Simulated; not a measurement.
**What settings do to one calculation: Be started on a Li site next to Be started on a Li site in rocksalt LiF, 54 atoms, charge 0**

unnamed code (PAW, plane waves), atoms fixed. The base input:

```yaml
crystal:
  lattice:
    - [0.000000, 6.011388, 6.011388]
    - [6.011388, 0.000000, 6.011388]
    - [6.011388, 6.011388, 0.000000]
  atoms:
    - { symbol: F, position: [0.499592, 0.166836, 0.167740] }
    - { symbol: F, position: [0.171905, 0.502731, 0.493980] }
    - { symbol: F, position: [0.497128, 0.837161, 0.165975] }
    - { symbol: F, position: [0.502839, 0.169367, 0.829998] }
    - { symbol: F, position: [0.832026, 0.501004, 0.501942] }
    - { symbol: F, position: [0.502402, 0.832116, 0.830180] }
    - { symbol: F, position: [0.170634, 0.502446, 0.164521] }
    - { symbol: F, position: [0.506469, 0.163097, 0.499379] }
    - { symbol: F, position: [0.835038, 0.496276, 0.166299] }
    - { symbol: F, position: [0.166377, 0.500375, 0.835430] }
    - { symbol: F, position: [0.500729, 0.835977, 0.498941] }
    - { symbol: F, position: [0.831744, 0.499080, 0.833667] }
    - { symbol: F, position: [0.166713, 0.164568, 0.502095] }
    - { symbol: F, position: [0.494221, 0.501528, 0.168200] }
    - { symbol: F, position: [0.834361, 0.164078, 0.503270] }
    - { symbol: F, position: [0.167346, 0.833438, 0.500937] }
    - { symbol: F, position: [0.495285, 0.497202, 0.841675] }
    - { symbol: F, position: [0.829727, 0.840275, 0.497152] }
    - { symbol: F, position: [0.166582, 0.171279, 0.167099] }
    - { symbol: F, position: [0.833449, 0.168511, 0.169303] }
    - { symbol: F, position: [0.165861, 0.833004, 0.169718] }
    - { symbol: F, position: [0.165295, 0.163324, 0.840074] }
    - { symbol: F, position: [0.499059, 0.498310, 0.500963] }
    - { symbol: F, position: [0.837021, 0.828501, 0.167495] }
    - { symbol: F, position: [0.836922, 0.167172, 0.832977] }
    - { symbol: F, position: [0.169144, 0.828766, 0.836102] }
    - { symbol: F, position: [0.834789, 0.833651, 0.829399] }
    - { symbol: Li, position: [0.997508, 0.003690, 0.999356] }
    - { symbol: Li, position: [0.669977, 0.999451, 0.000155] }
    - { symbol: Li, position: [0.999099, 0.667476, 0.998844] }
    - { symbol: Li, position: [0.997627, 0.998033, 0.669262] }
    - { symbol: Li, position: [0.668476, 0.662908, 0.003660] }
    - { symbol: Li, position: [0.667474, 0.995805, 0.671068] }
    - { symbol: Li, position: [0.001689, 0.668450, 0.662840] }
    - { symbol: Li, position: [0.668401, 0.665605, 0.666226] }
    - { symbol: Li, position: [0.007649, 0.996687, 0.329739] }
    - { symbol: Li, position: [0.328672, 0.334018, 0.004192] }
    - { symbol: Li, position: [0.658793, 0.003003, 0.331683] }
    - { symbol: Li, position: [0.003155, 0.663562, 0.334674] }
    - { symbol: Li, position: [0.666250, 0.665830, 0.331879] }
    - { symbol: Li, position: [0.001391, 0.334669, 0.997237] }
    - { symbol: Li, position: [0.335664, 0.998115, 0.333319] }
    - { symbol: Li, position: [0.669801, 0.332878, 0.996624] }
    - { symbol: Li, position: [0.998368, 0.332941, 0.667663] }
    - { symbol: Li, position: [0.335897, 0.665619, 0.329342] }
    - { symbol: Li, position: [0.664708, 0.331060, 0.667710] }
    - { symbol: Li, position: [0.335942, 0.998965, 0.998749] }
    - { symbol: Li, position: [0.002059, 0.334444, 0.334272] }
    - { symbol: Li, position: [0.332148, 0.664232, 0.004525] }
    - { symbol: Li, position: [0.330389, 0.998914, 0.667926] }
    - { symbol: Li, position: [0.667287, 0.332949, 0.337091] }
    - { symbol: Li, position: [0.333683, 0.665652, 0.665907] }
    - { symbol: Be, position: [0.331461, 0.330032, 0.336919] }
    - { symbol: Be, position: [0.331758, 0.333557, 0.665972] }
  symmetry: { detect: false }
kpoints:
  mp_grid: { grid: [1, 1, 1], shift: [0.25, 0.25, 0.25] }
hamiltonian:
  xc: pbesol
scf:
  occupations: { method: fermi_dirac, width: 0.01 }
output:
  forces: true
  eigenvalues: true
  stress: true
  populations: true
  eigenstates: { kpoints: [[0.25, 0.25, 0.25]], e_range: [-6.0, 6.0], localisation: true }
```

Command:

```sh
dft run in.yaml --threads 8 --pin off --max-ram 13300MiB --runs-dir r --events-out ev --progress --plain
```

It converged in 9 iterations and 8.2 s of wall time on 8 threads of a Neoverse-V1 processor, on a host shared with other runs; peak host memory 0.92 GiB; largest force component 0.53 eV/Å, pressure 3.20 GPa. The cutoff was the default, 420 eV. The base isn't a converged reference: it has few k points, and its atoms are unrelaxed. Each run below changes the keys shown and caps the iterations.

| run | changed | ending | iterations | free energy less the base (meV per atom) | rms change of forces (eV/Å) | change of pressure (GPa) | wall time (s, shared host) |
| --- | --- | --- | --- | --- | --- | --- | --- |
| 1 | ecutrho_ratio 8, width 0.2 eV, max_iter 100, k points a 2×2×1 mesh centred on Γ | converged | 9 | -2.1 | 0.064 | -0.13 | 5.2 CPU |
| 2 | xc_grid 2 (2 is the default), occupations cold, max_iter 100 | converged | 9 | 0.0 | 0.000 | 0.00 | 2.7 CPU |
| 3 | mixing algorithm broyden, max_iter 70 | converged | 10 | 0.0 | 0.000 | 0.00 | 2.8 CPU |
| 4 | ecutwfc 550 eV, dr2_threshold 1e-09, max_iter 70 | converged | 11 | -2.9 | 0.000 | 0.00 | 4.3 CPU |
| 5 | dispersion d3bjatm, max_iter 14, mixing beta 1.5 | refused | – | – | – | – | – |
| 6 | occupations gaussian, max_iter 90 | converged | 9 | 0.0 | 0.000 | 0.00 | 2.7 CPU |

Which changes leave the result alone, and which of the same physical model moves the forces most?

The forces move by under 0.002 eV/Å in runs 2, 3, 4, 6. Run 1 (ecutrho_ratio 8, width 0.2 eV, max_iter 100, k points a 2×2×1 mesh centred on Γ) moves them most among the runs with the same functional, charge and dispersion term, by 0.064 eV/Å.

Why did some runs give no result?

- run 5: invalid value for `scf.mixing.beta`: must be finite and in (0, 1]; got 1.5
